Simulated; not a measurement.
Level of theory: DFT PBE, scalar-relativistic, plane waves, PAW. All cells share a 420 eV cutoff and Γ-centred k meshes spaced at most about 0.3 Å⁻¹ (about 0.25 or finer for metals, 2π included). No spin polarisation.

These are static total energies at zero pressure.

Question: Which of these relaxed structures of Ca5SnN is the lowest in energy?
A.

```
CELL_PARAMETERS angstrom
4.58993 0.00000 0.00000
0.00000 4.58993 0.00000
0.00000 0.00000 8.59066
ATOMIC_POSITIONS crystal
Ca 0.00000 0.50000 0.67614
Ca 0.50000 0.00000 0.67614
Ca 0.00000 0.50000 0.32386
Ca 0.50000 0.00000 0.32386
Ca 0.50000 0.50000 0.00000
Sn 0.00000 0.00000 0.00000
N 0.00000 0.00000 0.50000
```

B.

```
CELL_PARAMETERS angstrom
6.87469 0.00000 0.00000
0.00000 6.87469 0.00000
0.00000 0.00000 4.70304
ATOMIC_POSITIONS crystal
Ca 0.69721 0.20332 0.00000
Ca 0.30279 0.79668 0.00000
Ca 0.79668 0.69721 0.00000
Ca 0.20332 0.30279 0.00000
Ca 0.00000 0.00000 0.50000
Sn 0.50000 0.50000 0.50000
N 0.00000 0.00000 0.00000
```

Answer: B. The other, A, lies 34 meV/atom higher. Forms: B P4/m; A P4/mmm. Counting Ca or Sn atoms around N (for each partner element, those within 1.25 times its shortest distance or 1.15 times the sum of covalent radii, where it is the nearest in units of that sum or under 1.3): B has N 6; A has N 8. Both come from invented guesses. The lowest form computed isn't among them: it has space group Cm (No. 8), 31.9 Å³/atom and lies 142 meV/atom below the best shown.

A magnetic state wasn't ruled out in cells without spin, among them P4/m, P4/mmm. Cells relaxed within their symmetry can be saddle points. Some candidate types were left out of the draw beforehand, so a known form may be missing.
